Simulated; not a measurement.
# AlGaN2: the cell at several levels of theory

How does the equilibrium cell of AlGaN2, ordered on the wurtzite lattice (Pmn2_1) with 8 atoms a cell depend on the functional? It is relaxed with PBE and r2SCAN. This is a trial cell built on a prototype, not taken from a measured structure, and it needn't be the compound's ground state.

Program: an electronic-structure code. PAW datasets, plane waves, zero pressure. No spin polarisation and no zero-point or thermal motion; the cell was built from a prototype and may be hypothetical.

## (1) The cell

This is the cell as the run starts from it, not yet at rest; its lengths are not the crystal's.

It is orthorhombic, Pmn2_1 (No. 31); conventional cell a = 2.948 Å, b = 5.106 Å, c = 4.814 Å, 9.06 Å³ an atom. Around Al lie 4 N at 1.81 Å; around Ga lie 4 N at 1.81 Å; around N lie 3 Al at 1.81 Å and 1 Ga at 1.81 Å; around N lie 3 Ga at 1.81 Å and 1 Al at 1.81 Å.

The structure in full:

```cif
data_structure
_symmetry_space_group_name_H-M 'Pmn2_1'
_symmetry_Int_Tables_number 31
_cell_length_a 2.9480
_cell_length_b 5.1062
_cell_length_c 4.8142
_cell_angle_alpha 90.000
_cell_angle_beta 90.000
_cell_angle_gamma 90.000
_cell_volume 72.47
loop_
_atom_site_label
_atom_site_type_symbol
_atom_site_symmetry_multiplicity
_atom_site_Wyckoff_symbol
_atom_site_fract_x
_atom_site_fract_y
_atom_site_fract_z
_atom_site_occupancy
Al1 Al 2 a 0.00000 0.08333 0.00000 1
Ga1 Ga 2 a 0.50000 0.58333 0.00000 1
N1 N 2 a 0.00000 0.08333 0.62500 1
N2 N 2 a 0.50000 0.58333 0.62500 1
```

## (2) PBE: cell and atoms

Input file input.yaml:

```yaml
crystal:
  lattice:
    - [2.9480425551, 0.0, 0.0]
    - [0.0, 5.1061594883, 0.0]
    - [0.0, 0.0, 4.8141534925]
  atoms:
    - { symbol: Al, position: [0.0, 0.0833333333, 0.0] }
    - { symbol: Ga, position: [0.5, 0.5833333333, 0.0] }
    - { symbol: Al, position: [0.5, 0.9166666667, 0.5] }
    - { symbol: Ga, position: [0.0, 0.4166666667, 0.5] }
    - { symbol: "N", position: [0.0, 0.0833333333, 0.625] }
    - { symbol: "N", position: [0.5, 0.5833333333, 0.625] }
    - { symbol: "N", position: [0.5, 0.9166666667, 0.125] }
    - { symbol: "N", position: [0.0, 0.4166666667, 0.125] }
kpoints:
  mp_grid: { grid: [8, 4, 6] }
hamiltonian:
  xc: pbe
scf:
  occupations: { method: fermi_dirac, width: 0.02 }
relax:
  f_tol: 0.005
  cell: {}
```

The run is started by

```sh
$ dft run input.yaml --threads 2 --pin off --max-ram 20275MiB --backend cpu --events-out ev --progress --plain --runs-dir out
```

Output:

```text
Engine: dft, x86_64-unknown-linux-gnu
Pseudopotentials: kind: paw
Pseudopotential: Al, paw, valence charge 3, recommended cutoff 420 eV (normal), Al.paw
Pseudopotential: Ga, paw, valence charge 13, recommended cutoff 420 eV (normal), Ga.paw
Pseudopotential: N, paw, valence charge 5, recommended cutoff 420 eV (normal), N.paw
Functional definition: PBE
  parameter kappa = 0.804
  parameter beta = 0.06672455060314922
  exchange = pbe_x(kappa = kappa, mu = beta*pi^2/3)
  correlation = pbe_c(beta = beta)
Crystal: 8 atoms, lattice volume = 72.468 Å³
Basis set: ecut = 420 eV, 1401 PW (Γ), exchange–correlation on 40×72×72 points (8 copies of the dense FFT grid, shifted against one another)
Bands: 34, of which v1, the nominal top of the filled ones, is band 26 counted from 1 (25 counted from 0)
Symmetry: 4 space group operations
Space group: Pmn21 (ITA 31), of the structure as read, at distance tolerance 4.2e-5 Å
k-points: 60 of 192 (time reversal used)
Non-local potential: Al, projectors of the file, l = 0: 2, l = 1: 2, l = 2: 1
Non-local potential: Ga, projectors of the file, l = 0: 2, l = 1: 2, l = 2: 3, l = 3: 1
Non-local potential: N, projectors of the file, l = 0: 2, l = 1: 2, l = 2: 1
PAW form: soft (Blöchl's): semilocal exchange-correlation on the pseudo side does not see the compensation charge
PAW one-centre angular grid: Al, 110 points (default); XC on 64 Gauss nodes
PAW one-centre angular grid: Ga, 590 points (default); XC on 64 Gauss nodes
PAW one-centre angular grid: N, 110 points (default); XC on 64 Gauss nodes
Initial density: superposition of atomic densities (neutral atoms: chi_scale 0, normalization atom), corrected by the library's trained network
Initial wavefunctions: pseudopotential atomic-orbital guess
Functional: x = pbe(κ = 0.804, μ = 0.2195149727645171), c = pbe(β = 0.06672455060314922)
SCF iter   1: F=—  HF=-10181.446597 eV  |F-HF|=—  |Δ(HF+E_count)|=         —  Δρ=2.48e-3  dr2=9.57e-3  ethr=1.77e-3  ⟨swp⟩=6.9  Hψ=9387  notcnv=0  defer=2
preconditioner: auto → Resta (q_TF=auto, 2.581 Å⁻¹)  ε∞=4.4  [insulator: Δε(μ)=4.322 eV  Ē_g=17.085 eV  σ=0.020 eV  W_gap=1.00  n_scr=20 (ndim 8)  ℏωp=31.5 eV  f_vac=0.000  D(μ)=0.00/eV (n_scr^D=0)  ε∞_Penn≈4.4]
SCF iter   2: F=—  HF=-10181.444387 eV  |F-HF|=—  |Δ(HF+E_count)|=   2.21e-3  Δρ=1.36e-3  dr2=2.52e-3  ethr=1.84e-5  ⟨swp⟩=2.2  Hψ=4091  notcnv=0  defer=197
SCF iter   3: F=—  HF=-10181.443830 eV  |F-HF|=—  |Δ(HF+E_count)|=   5.58e-4  Δρ=4.68e-4  dr2=3.62e-4  ethr=4.85e-6  ⟨swp⟩=2.0  Hψ=3439  notcnv=0  defer=197
SCF iter   4: F=—  HF=-10181.443695 eV  |F-HF|=—  |Δ(HF+E_count)|=   1.34e-4  Δρ=2.03e-4  dr2=2.95e-5  ethr=6.96e-7  ⟨swp⟩=2.0  Hψ=3395  notcnv=0  defer=197
SCF iter   5: F=—  HF=-10181.443288 eV  |F-HF|=—  |Δ(HF+E_count)|=   4.07e-4  Δρ=8.75e-5  dr2=4.32e-6  ethr=5.67e-8  ⟨swp⟩=2.0  Hψ=3359  notcnv=0  defer=197
SCF iter   6: F=—  HF=-10181.443289 eV  |F-HF|=—  |Δ(HF+E_count)|=   4.66e-7  Δρ=2.24e-5  dr2=3.15e-7  ethr=8.31e-9  ⟨swp⟩=2.0  Hψ=3252  notcnv=0  defer=197
SCF iter   7: F=-10181.443289 eV  HF=-10181.443289 eV  |F-HF|=1.16e-8  |Δ(HF+E_count)|=   8.63e-9  Δρ=7.19e-6  dr2=2.58e-8  ethr=1.92e-10  ⟨swp⟩=4.3  Hψ=6963  notcnv=0
SCF 1 converged in 7 iterations: F = -10181.443289 eV  dr2 = 2.58e-8
relax step   1: F+E_penalty+E_count = -10181.44328865 eV  Δ(F+E_penalty+E_count) = +0.000e0 eV  max|allowed force component| = 1.542e0 eV/Å  Δτ_max = 0.0000 Å  P = +61.003 GPa  Ω = 72.468 Å³  (7 SCF iters, dr2 threshold 1.00e-7 eV, accepted)
Crystal: 8 atoms, lattice volume = 80.193 Å³
Basis set: ecut = 420 eV, 1579 PW (Γ), exchange–correlation on 40×72×72 points (8 copies of the dense FFT grid, shifted against one another)
Initial density: handed on by an earlier stage of this run
Initial wavefunctions: those handed on with the density
iter 1 solved again at ethr=1.21e-3 eV; its pass at ethr=3.10e-3 eV (dr2=6.30e-1 eV) is discarded
SCF iter   1: F=—  HF=-10183.728173 eV  |F-HF|=—  |Δ(HF+E_count)|=         —  Δρ=2.73e-2  dr2=6.39e-1  ethr=1.21e-3  ⟨swp⟩=1.3  Hψ=11836  notcnv=0
preconditioner: auto → Resta (q_TF=auto, 2.538 Å⁻¹)  ε∞=4.4  [insulator: Δε(μ)=3.406 eV  Ē_g=16.231 eV  σ=0.020 eV  W_gap=1.00  n_scr=22 (ndim 8)  ℏωp=29.9 eV  f_vac=0.000  D(μ)=0.00/eV (n_scr^D=0)  ε∞_Penn≈4.4]
SCF iter   2: F=—  HF=-10183.545261 eV  |F-HF|=—  |Δ(HF+E_count)|=   1.83e-1  Δρ=5.75e-3  dr2=2.82e-2  ethr=1.21e-3  ⟨swp⟩=2.0  Hψ=3234  notcnv=0
SCF iter   3: F=—  HF=-10183.543651 eV  |F-HF|=—  |Δ(HF+E_count)|=   1.61e-3  Δρ=3.15e-3  dr2=5.99e-3  ethr=5.43e-5  ⟨swp⟩=2.9  Hψ=3597  notcnv=0  defer=11
SCF iter   4: F=—  HF=-10183.545376 eV  |F-HF|=—  |Δ(HF+E_count)|=   1.73e-3  Δρ=5.54e-4  dr2=2.39e-4  ethr=1.15e-5  ⟨swp⟩=2.0  Hψ=3243  notcnv=0  defer=11
SCF iter   5: F=—  HF=-10183.544932 eV  |F-HF|=—  |Δ(HF+E_count)|=   4.44e-4  Δρ=2.64e-4  dr2=4.45e-5  ethr=4.60e-7  ⟨swp⟩=2.0  Hψ=3587  notcnv=0  defer=11
SCF iter   6: F=—  HF=-10183.544942 eV  |F-HF|=—  |Δ(HF+E_count)|=   9.93e-6  Δρ=1.15e-4  dr2=1.00e-5  ethr=8.56e-8  ⟨swp⟩=2.0  Hψ=3544  notcnv=0  defer=11
SCF iter   7: F=—  HF=-10183.544947 eV  |F-HF|=—  |Δ(HF+E_count)|=   4.66e-6  Δρ=3.52e-5  dr2=9.08e-7  ethr=1.93e-8  ⟨swp⟩=2.0  Hψ=3197  notcnv=0  defer=11
SCF iter   8: F=-10183.544947 eV  HF=-10183.544947 eV  |F-HF|=3.14e-8  |Δ(HF+E_count)|=   6.14e-7  Δρ=9.74e-6  dr2=6.38e-8  ethr=1.54e-9  ⟨swp⟩=4.0  Hψ=6960  notcnv=0
SCF 2 converged in 8 iterations: F = -10183.544947 eV  dr2 = 6.38e-8
relax step   2: F+E_penalty+E_count = -10183.54494720 eV  Δ(F+E_penalty+E_count) = -2.102e0 eV  max|allowed force component| = 5.925e-1 eV/Å  Δτ_max = 0.0298 Å  P = +24.862 GPa  Ω = 80.193 Å³  energy of the carried Pulay correction = -2.573e-2 eV  (8 SCF iters, dr2 threshold 8.00e-7 eV, accepted)
Crystal: 8 atoms, lattice volume = 86.540 Å³
Basis set: ecut = 420 eV, 1701 PW (Γ), exchange–correlation on 40×72×72 points (8 copies of the dense FFT grid, shifted against one another)
iter 1 solved again at ethr=5.96e-4 eV; its pass at ethr=3.10e-3 eV (dr2=3.10e-1 eV) is discarded
SCF iter   1: F=—  HF=-10184.211392 eV  |F-HF|=—  |Δ(HF+E_count)|=         —  Δρ=1.82e-2  dr2=3.15e-1  ethr=5.96e-4  ⟨swp⟩=1.5  Hψ=11574  notcnv=0
preconditioner: auto → Resta (q_TF=auto, 2.506 Å⁻¹)  ε∞=4.4  [insulator: Δε(μ)=2.868 eV  Ē_g=15.674 eV  σ=0.020 eV  W_gap=1.00  n_scr=22 (ndim 8)  ℏωp=28.8 eV  f_vac=0.000  D(μ)=0.00/eV (n_scr^D=0)  ε∞_Penn≈4.4]
SCF iter   2: F=—  HF=-10184.122846 eV  |F-HF|=—  |Δ(HF+E_count)|=   8.85e-2  Δρ=3.73e-3  dr2=1.20e-2  ethr=5.96e-4  ⟨swp⟩=2.0  Hψ=3235  notcnv=0
SCF iter   3: F=—  HF=-10184.122714 eV  |F-HF|=—  |Δ(HF+E_count)|=   1.32e-4  Δρ=2.19e-3  dr2=3.36e-3  ethr=2.30e-5  ⟨swp⟩=2.2  Hψ=3877  notcnv=0
SCF iter   4: F=—  HF=-10184.123917 eV  |F-HF|=—  |Δ(HF+E_count)|=   1.20e-3  Δρ=6.19e-4  dr2=2.93e-4  ethr=6.47e-6  ⟨swp⟩=2.0  Hψ=3861  notcnv=0
SCF iter   5: F=—  HF=-10184.123371 eV  |F-HF|=—  |Δ(HF+E_count)|=   5.47e-4  Δρ=2.11e-4  dr2=3.22e-5  ethr=5.64e-7  ⟨swp⟩=2.0  Hψ=3599  notcnv=0
SCF iter   6: F=—  HF=-10184.123411 eV  |F-HF|=—  |Δ(HF+E_count)|=   4.03e-5  Δρ=4.17e-5  dr2=1.64e-6  ethr=6.20e-8  ⟨swp⟩=2.0  Hψ=3590  notcnv=0
SCF iter   7: F=-10184.123413 eV  HF=-10184.123413 eV  |F-HF|=1.57e-7  |Δ(HF+E_count)|=   1.81e-6  Δρ=2.20e-5  dr2=3.79e-7  ethr=1.54e-9  ⟨swp⟩=5.0  Hψ=8096  notcnv=0
SCF 3 converged in 7 iterations: F = -10184.123413 eV  dr2 = 3.79e-7
relax step   3: F+E_penalty+E_count = -10184.12341261 eV  Δ(F+E_penalty+E_count) = -5.785e-1 eV  max|allowed force component| = 1.473e-1 eV/Å  Δτ_max = 0.0178 Å  P = +5.064 GPa  Ω = 86.540 Å³  energy of the carried Pulay correction = -4.502e-2 eV  (7 SCF iters, dr2 threshold 8.00e-7 eV, accepted)
[... from here on, the SCF cycles and remarks between the steps are left out ...]
relax step   4: F+E_penalty+E_count = -10184.15171431 eV  Δ(F+E_penalty+E_count) = -2.830e-2 eV  max|allowed force component| = 4.234e-2 eV/Å  Δτ_max = 0.0053 Å  P = +0.596 GPa  Ω = 88.334 Å³  energy of the carried Pulay correction = -5.019e-2 eV  (6 SCF iters, dr2 threshold 8.00e-7 eV, accepted)
relax step   5: F+E_penalty+E_count = -10184.15166444 eV  Δ(F+E_penalty+E_count) = +4.987e-5 eV  max|allowed force component| = 1.914e-2 eV/Å  Δτ_max = 0.0036 Å  P = +0.022 GPa  Ω = 88.579 Å³  energy of the carried Pulay correction = -5.089e-2 eV  (4 SCF iters, dr2 threshold 8.00e-7 eV, accepted)
relax step   6: F+E_penalty+E_count = -10184.15167818 eV  Δ(F+E_penalty+E_count) = -1.374e-5 eV  max|allowed force component| = 5.182e-3 eV/Å  Δτ_max = 0.0019 Å  P = -0.006 GPa  Ω = 88.592 Å³  energy of the carried Pulay correction = -5.093e-2 eV  (5 SCF iters, dr2 threshold 2.29e-8 eV, accepted)
relax step   7: F+E_penalty+E_count = -10184.15169223 eV  Δ(F+E_penalty+E_count) = -1.405e-5 eV  max|allowed force component| = 3.505e-4 eV/Å  Δτ_max = 0.0004 Å  P = -0.000 GPa  Ω = 88.589 Å³  energy of the carried Pulay correction = -5.092e-2 eV  (5 SCF iters, dr2 threshold 1.68e-9 eV, accepted)
relax step   8: F+E_penalty+E_count = -10184.29247117 eV  Δ(F+E_penalty+E_count) = -1.408e-1 eV  max|allowed force component| = 2.634e-3 eV/Å  Δτ_max = 0.0000 Å  P = +2.039 GPa  Ω = 88.589 Å³  stress off target by 2.10e0 GPa  SCF on the basis re-selected at this cell (its energy is not comparable with the rows above)  (9 SCF iters)
relax step   9: F+E_penalty+E_count = -10184.29564672 eV  Δ(F+E_penalty+E_count) = -3.176e-3 eV  max|allowed force component| = 4.554e-3 eV/Å  Δτ_max = 0.0004 Å  P = +0.153 GPa  Ω = 89.478 Å³  energy of the carried Pulay correction = -2.872e-3 eV  (5 SCF iters, dr2 threshold 8.00e-7 eV, accepted)
relax step  10: F+E_penalty+E_count = -10184.29543479 eV  Δ(F+E_penalty+E_count) = +2.119e-4 eV  max|allowed force component| = 6.045e-4 eV/Å  Δτ_max = 0.0003 Å  P = -0.001 GPa  Ω = 89.553 Å³  energy of the carried Pulay correction = -3.124e-3 eV  (5 SCF iters, dr2 threshold 8.78e-8 eV, accepted)
iter 1 solved again at ethr=4.23e-8 eV; its pass at ethr=3.10e-3 eV (dr2=2.20e-5 eV) is discarded
SCF iter   1: F=—  HF=-10184.298368 eV  |F-HF|=—  |Δ(HF+E_count)|=         —  Δρ=2.40e-4  dr2=1.71e-6  ethr=4.23e-8  ⟨swp⟩=3.0  Hψ=14770  notcnv=0
preconditioner: auto → Resta (q_TF=auto, 2.492 Å⁻¹)  ε∞=4.3  [insulator: Δε(μ)=2.740 eV  Ē_g=15.474 eV  σ=0.020 eV  W_gap=1.00  n_scr=22 (ndim 8)  ℏωp=28.3 eV  f_vac=0.000  D(μ)=0.00/eV (n_scr^D=0)  ε∞_Penn≈4.3]
SCF iter   2: F=—  HF=-10184.298600 eV  |F-HF|=—  |Δ(HF+E_count)|=   2.32e-4  Δρ=1.22e-4  dr2=4.82e-7  ethr=3.29e-9  ⟨swp⟩=2.0  Hψ=3521  notcnv=0
SCF iter   3: F=—  HF=-10184.298707 eV  |F-HF|=—  |Δ(HF+E_count)|=   1.07e-4  Δρ=2.71e-5  dr2=3.88e-8  ethr=9.27e-10  ⟨swp⟩=3.0  Hψ=4032  notcnv=0
SCF iter   4: F=—  HF=-10184.298712 eV  |F-HF|=—  |Δ(HF+E_count)|=   5.19e-6  Δρ=2.18e-6  dr2=1.66e-9  ethr=7.47e-11  ⟨swp⟩=2.0  Hψ=3589  notcnv=0
SCF iter   5: F=—  HF=-10184.298712 eV  |F-HF|=—  |Δ(HF+E_count)|=   6.45e-9  Δρ=1.00e-6  dr2=2.76e-10  ethr=3.19e-12  ⟨swp⟩=2.3  Hψ=3466  notcnv=0
SCF iter   6: F=-10184.298712 eV  HF=-10184.298712 eV  |F-HF|=4.73e-11  |Δ(HF+E_count)|=   4.43e-9  Δρ=2.43e-7  dr2=5.42e-11  ethr=1.00e-12  ⟨swp⟩=4.0  Hψ=6948  notcnv=0
SCF 11 converged in 6 iterations: F = -10184.298712 eV  dr2 = 5.42e-11
relax step  11: F+E_penalty+E_count = -10184.29871222 eV  Δ(F+E_penalty+E_count) = -3.277e-3 eV  max|allowed force component| = 6.023e-4 eV/Å  Δτ_max = 0.0000 Å  P = +0.010 GPa  Ω = 89.553 Å³  stress off target by 1.61e-2 GPa  SCF on the basis re-selected at this cell (its energy is not comparable with the rows above)  (6 SCF iters)
basis re-selected at this cell: Δ(F+E_penalty+E_count) = -3.277e-3 eV, ΔP = +0.011 GPa vs the last step (what re-selecting the basis moved, of the pressure what is left beyond the Pulay correction that the steps carried, after the strain that the cell walked since its last selection, with what the two solves' SCF thresholds leave and, on support functions, any second-order correction that the steps lacked; it is no measure of the basis error at this ecutwfc). This SCF's stress stands 1.61e-2 GPa from its target on what of the cell is left free (relax.cell.stress_tol is 5.00e-2 GPa) and its largest allowed force component is 6.02e-4 eV/Å (relax.f_tol is 5.00e-3 eV/Å): within both
SCF converged after 6 iterations
Free energy (F): -10184.298712 eV
Harris-Foulkes:  -10184.298712 eV  (|F-HF|=4.73e-11)
Internal energy: -10184.298712 eV  (E = F + TS)
E sigma→0 (E₀):  -10184.298712 eV
Fermi energy:    9.565037 eV
--- Per-component energies (eV) ---
  E_band       = -10.906169
  E_kinetic    = 809.332881
  E_local      = -5162.700949  (includes V_loc(G=0)·N_el)
  E_nonlocal   = 1059.238253
  E_hartree    = 2343.728101
  E_xc         = -460.017785
  E_vxc        = -482.583465  (∫ρ·V_xc dr)
  E_paw        = -5431.018915  (= ΣΔE_a)
  E_vpaw       = -921.649429  (= ΣTr[D̂ρ^β])
  E_aug_tail   = 0.000212  (compensation charges beyond the density's cutoff)
  E_ewald      = -3342.860510
  E_smearing   = -0.000000  (= −TS)
  E_closure    = 0.000000  (closes the sum)
  Σ components = -10184.298712   (vs F -10184.298712, Δ=0.00e0)
--- Forces (eV/Å), atoms counted from 1 ---
  atom   1  Al     0.00000000    -0.00056767     0.00003139
  atom   2  Ga    -0.00000000     0.00035269     0.00059518
  atom   3  Al     0.00000000     0.00056767     0.00003139
  atom   4  Ga     0.00000000    -0.00035269     0.00059518
  atom   5  N      0.00000000     0.00038363    -0.00018961
  atom   6  N      0.00000000    -0.00022412    -0.00046532
  atom   7  N      0.00000000    -0.00038363    -0.00018961
  atom   8  N      0.00000000     0.00022412    -0.00046532
  max |Σ_I F_I| component: 5.67e-5 eV/Å
--- Stress (GPa, compression-positive) ---
        0.007546       0.000000       0.000000
        0.000000       0.016059       0.000000
        0.000000       0.000000       0.006527
  P = ⅓ Tr σ = 0.0100 GPa (0.100 kbar)
--- Relaxed structure (9 steps of the walk, 9 accepted, 2 SCFs on fresh bases) ---
  F+E_penalty+E_count = -10184.29871222 eV   max|allowed force component| = 6.023e-4 eV/Å   (the final SCF, on the basis selected at the relaxed cell)
  cell:  # Å, volume = 89.5534 Å³
    - [3.172427006392572, 8.85193544868998e-34, 7.029126302439457e-17]
    - [1.533200194242592e-33, 5.495171453923452, 1.4152617177623924e-33]
    - [1.147856325193537e-16, 1.3343271311793136e-33, 5.136998392659776]
  atoms:
    - { symbol: Al, position: [6.095207716856708e-19, 0.0810131365461953, 0.0022413043643403053] }
    - { symbol: Ga, position: [0.49999999999999994, 0.5858701221033279, 0.0013100346182186614] }
    - { symbol: Al, position: [0.49999999999999994, 0.9189868634538046, 0.5022413043643406] }
    - { symbol: Ga, position: [3.562627745413775e-19, 0.4141298778966722, 0.5013100346182187] }
    - { symbol: N, position: [9.249672739574733e-19, 0.07436303612987535, 0.6284012510882271] }
    - { symbol: N, position: [0.49999999999999994, 0.591311822669203, 0.6180474099292141] }
    - { symbol: N, position: [0.49999999999999994, 0.9256369638701248, 0.12840125108822703] }
    - { symbol: N, position: [-1.890750820184525e-18, 0.4086881773307971, 0.11804740992921402] }
```

It took 46 s on 2 threads of AMD EPYC 7R13 (Zen 3), shared host; peak memory 0.65 GiB.

The steps:

| step | energy change (meV/atom) | largest force (eV/Å) | pressure (GPa) | volume (Å³/atom) |
| --- | --- | --- | --- | --- |
| 1 | 0.0 | 1.5418 | 61.00 | 9.059 |
| 2 | -262.7 | 0.5925 | 24.86 | 10.024 |
| 3 | -335.0 | 0.1473 | 5.06 | 10.817 |
| 4 | -338.6 | 0.0423 | 0.60 | 11.042 |
| 5 | -338.5 | 0.0191 | 0.02 | 11.072 |
| 6 | -338.5 | 0.0052 | -0.01 | 11.074 |
| 7 | -338.6 | 0.0004 | 0.00 | 11.074 |
| 8 | -356.1 | 0.0026 | 2.04 | 11.074 |
| 9 | -356.5 | 0.0046 | 0.15 | 11.185 |
| 10 | -356.5 | 0.0006 | 0.00 | 11.194 |
| 11 | -356.9 | 0.0006 | 0.01 | 11.194 |

Steps 8, 11 solve the same cell on a plane-wave basis chosen anew, so the energy can jump there without a move.

The table lists every geometry solved, with passes on a fresh basis, whose energies don't compare exactly with the rows above.

|  | before | after | change |
| --- | --- | --- | --- |
| a (Å) | 2.948 | 3.172 | +7.61 % |
| b (Å) | 5.106 | 5.495 | +7.62 % |
| c (Å) | 4.814 | 5.137 | +6.71 % |
| volume (Å³/atom) | 9.059 | 11.194 | +23.58 % |
| shortest distance (Å) | 1.805 | 1.896 | +5.04 % |
| space group | Pmn2_1 | Pmn2_1 | same |

[end of part 1 of 2]
